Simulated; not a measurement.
Theory: DFT PBE, scalar-relativistic, plane waves, PAW. All cells share a 420 eV cutoff and Γ-centred k meshes spaced at most about 0.3 Å⁻¹ (about 0.25 or finer for metals, 2π included). No spin polarisation.

These are static total energies at zero pressure.

**Question.** Order these relaxed structures of TaH₃Br by energy, lowest first, with the energy over the lowest of them.
1.

```cif
data_structure
_symmetry_space_group_name_H-M 'R-3m:H'
_symmetry_Int_Tables_number 166
_cell_length_a 3.7183
_cell_length_b 3.7183
_cell_length_c 14.4882
_cell_angle_alpha 90.000
_cell_angle_beta 90.000
_cell_angle_gamma 120.000
_cell_volume 173.48
loop_
_atom_site_label
_atom_site_type_symbol
_atom_site_symmetry_multiplicity
_atom_site_Wyckoff_symbol
_atom_site_fract_x
_atom_site_fract_y
_atom_site_fract_z
_atom_site_occupancy
Ta1 Ta 3 a 0.00000 0.00000 0.00000 1
H1 H 9 e 0.00000 0.50000 0.00000 1
Br1 Br 3 b 0.66667 0.33333 0.83333 1
```

2.

```cif
data_structure
_symmetry_space_group_name_H-M 'P3m1'
_symmetry_Int_Tables_number 156
_cell_length_a 3.3347
_cell_length_b 3.3347
_cell_length_c 6.4615
_cell_angle_alpha 90.000
_cell_angle_beta 90.000
_cell_angle_gamma 120.000
_cell_volume 62.23
loop_
_atom_site_label
_atom_site_type_symbol
_atom_site_symmetry_multiplicity
_atom_site_Wyckoff_symbol
_atom_site_fract_x
_atom_site_fract_y
_atom_site_fract_z
_atom_site_occupancy
Ta1 Ta 1 b 0.33333 0.66667 0.82712 1
H1 H 1 a 0.00000 0.00000 0.77350 1
H2 H 1 b 0.33333 0.66667 0.55480 1
H3 H 1 c 0.66667 0.33333 0.71354 1
Br1 Br 1 c 0.66667 0.33333 0.13104 1
```

**Answer.** 2 (0 meV/atom), 1 (499 meV/atom). Forms: cell 2 P3m1; cell 1 R-3m. Counting Br or H atoms around Ta (for each partner element, those within 1.25 times its shortest distance or 1.15 times the sum of covalent radii, where it is the nearest in units of that sum or under 1.3; a plus sign parts groups by distance over the sum of covalent radii): cell 2 has Ta 10; cell 1 has Ta 6+6. Both come from invented guesses.

No dispersion correction is applied, so the spacing and binding between layers, chains or molecules are poorly described (P3m1), and this can change margins and order among such cells. Spin–orbit coupling, which can matter for Ta, is left out. With hydrogen, zero-point motion can shift such differences by 10 meV/atom or more. A magnetic state wasn't ruled out in cells without spin, among them P3m1, R-3m. Cells relaxed within their symmetry can be saddle points. Some candidate types were left out of the draw beforehand, so a known form may be missing.
